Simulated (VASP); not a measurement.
Here is a VASP 6.6.1 calculation.

INCAR

```
PREC = Accurate ; ENCUT = 520
EDIFF = 1E-7 ; ISMEAR = 0
SIGMA = 0.1 ; LREAL = F
LASPH = T ; NELM = 100
ALGO = Fast ; ISIF = 2
LWAVE = F ; LCHARG = T
GGA = PS ; LELF = T
LVHAR = T ; NBANDS = 23
```

KPOINTS

```
regular mesh
0
Gamma
  14 14 14
```

The input POSCAR:

```
TiB
1.0
    1.6265304098     -4.2076965240      0.0000000000
    1.6265304098      4.2076965240      0.0000000000
    0.0000000000      0.0000000000      3.0342248689
Ti B
2 2
Direct
    0.8561241629      0.1438758371      0.7500000000
    0.1438758371      0.8561241629      0.2500000000
    0.5588209950      0.4411790050      0.7500000000
    0.4411790050      0.5588209950      0.2500000000
```

Potentials or basis: VASP PAW PBE potentials, release 64 (Ti_sv, B).

The run is started by

```sh
$ cat potpaw_PBE.64/Ti_sv/POTCAR potpaw_PBE.64/B/POTCAR > POTCAR
$ mpirun -np 1 vasp_std > vasp.out
```

(1) Estimate the largest force.

(2) Estimate the band gap on the k mesh.

(3) Estimate the pressure.

Answers

(1) 0.014 eV/Å.

(2) none (metal or under the smearing width).

(3) 0.1 GPa.

Caveat: the PAW data sets were made with another functional, which shifts forces and pressure a little.

Time and hardware: the PBEsol single point behind this (4 atoms in its input) needed 15 min on one MPI rank of Intel Xeon 6975P-C (Granite Rapids). The host was shared with other jobs.
